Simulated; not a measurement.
Theory: DFT PBE, scalar-relativistic, plane waves, PAW. Settings: cutoff 420 eV, Γ-centred meshes spaced at most about 0.3 Å⁻¹, and about 0.25 Å⁻¹ or finer for metals (2π included), Gaussian smearing. No spin polarisation in the final relaxations.

These are static total energies at zero pressure.

Two forms of Mo2C were relaxed alike.

1.

```yaml
crystal:
  lattice:
    - [2.76136, 0.00000, 0.00000]
    - [0.00000, 2.76136, 0.00000]
    - [0.00000, 0.00000, 5.03070]
  atoms:
    - { symbol: Mo, position: [0.50000, 0.50000, 0.24947] }
    - { symbol: Mo, position: [0.50000, 0.50000, 0.75053] }
    - { symbol: C, position: [0.00000, 0.00000, 0.00000] }
```

2.

```yaml
crystal:
  lattice:
    - [-1.37440, 1.37440, 4.80663]
    - [1.37440, -1.37440, 4.80663]
    - [1.37440, 1.37440, -4.80663]
  atoms:
    - { symbol: Mo, position: [0.63150, 0.63150, 0.00000] }
    - { symbol: Mo, position: [0.36850, 0.36850, 0.00000] }
    - { symbol: C, position: [0.00000, 0.00000, 0.00000] }
```

**Question.** Which would you expect to be lower, and how large is the difference?

**Answer.** Cell 2 is lower, by 0.32 eV/atom. Cell 1 has space group P4/mmm (No. 123), 12.8 Å³/atom and no gap on its mesh; cell 2 has space group I4/mmm (No. 139), 12.1 Å³/atom and no gap. The denser one is the lower, and pressure would at first widen the difference. Even the lower one lies +0.42 eV/atom against the reference forms of the elements (uncorrected), so neither is stable at this level. In cell 1, around Mo lie 4 C at 2.32 Å, 2 Mo at 2.51–2.52 Å and 4 Mo at 2.76 Å; C is surrounded by 8 Mo at 2.32 Å and 4 C at 2.76 Å. In cell 2, Mo has 4 C at 2.32 Å, 1 Mo at 2.53 Å, 4 Mo at 2.75 Å and 4 Mo at 2.99 Å; C is surrounded by 8 Mo at 2.32 Å and 4 C at 2.75 Å. Both come from invented guesses. A third cell relaxed alike, in Cm, lies 0.41 eV/atom below the lower of the two. The part of the Crystallography Open Database at hand lists Mo2C in space group No. 60, which no cell shown has.

Cells relaxed within their symmetry can be saddle points. The I4/mmm cell of Mo2C came from shaking the P4/mmm one.

Timing: 3 of the runs behind this (PBE cell relaxation; inputs of 3 to 6 atoms) needed 31 s to 4.4 min of wall time each, on one thread of Intel Xeon 6975P-C (Granite Rapids). Launch command: `dft run input.yaml --threads 1 --pin off --max-ram 2560MiB --backend cpu --events-out ev --progress --plain --runs-dir out`. The hosts were shared with other jobs. The program was a development build.
